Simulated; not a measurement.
Ni, hcp: geometry optimisation

All numbers below come from DFT, r2SCAN, plane waves (500 eV) with PAW, scalar-relativistic. (PAW data from PBE, frozen cores regenerated.)

k-point mesh 14×14×8, Fermi-Dirac smearing 0.05 eV, starting moments 0.80 ×2 μB. Cell and atoms relax.

Starting structure:

```yaml
crystal:
  lattice:
    - [2.49176, 0.00000, 0.00000]
    - [-1.24588, 2.15792, 0.00000]
    - [0.00000, 0.00000, 4.06904]
  atoms:
    - { symbol: Ni, position: [0.33333, 0.66667, 0.25000] }
    - { symbol: Ni, position: [0.66667, 0.33333, 0.75000] }
```

The pressure at the start is -7.1 GPa. By how much does the volume change?

From 10.94 to 10.56 Å³ per atom, -3.5 %. The final cell has a = 2.449 Å, c = 4.066 Å (c/a = 1.660).

How much energy does the relaxation gain?

10.6 meV per atom.

Path of the relaxation (the plane waves are chosen anew near the end, which can shift the energy a little):

| step | E − E(final) (meV/atom) | V (Å³/atom) | P (GPa) | max force (eV/Å) |
| --- | --- | --- | --- | --- |
| 0 | 10.60 | 10.940 | -7.13 | 0.000 |
| 1 | 2.50 | 10.741 | -3.60 | 0.000 |
| 2 | -0.37 | 10.542 | 0.40 | 0.000 |
| 3 | -0.37 | 10.561 | -0.01 | 0.000 |
| 4 | 0.00 | 10.561 | -0.05 | 0.000 |
| 5 | 0.00 | 10.559 | 0.00 | 0.000 |
| 6 | 0.00 | 10.559 | 0.00 | 0.000 |

Which magnetic state does it end in?

ferromagnetic, net 0.75 μB per atom; moments 0.82 ×2 μB.

Time and hardware: the r2SCAN relaxation behind this (2 atoms in its input) took 3.4 min of wall time on one thread of Intel Xeon Platinum 8259CL (Skylake/Cascade Lake). Launch command: `dft run input.yaml --threads 1 --pin off --max-ram 3584MiB --backend cpu --events-out ev --progress --plain --runs-dir out`. The host was shared, and the program was a development build.
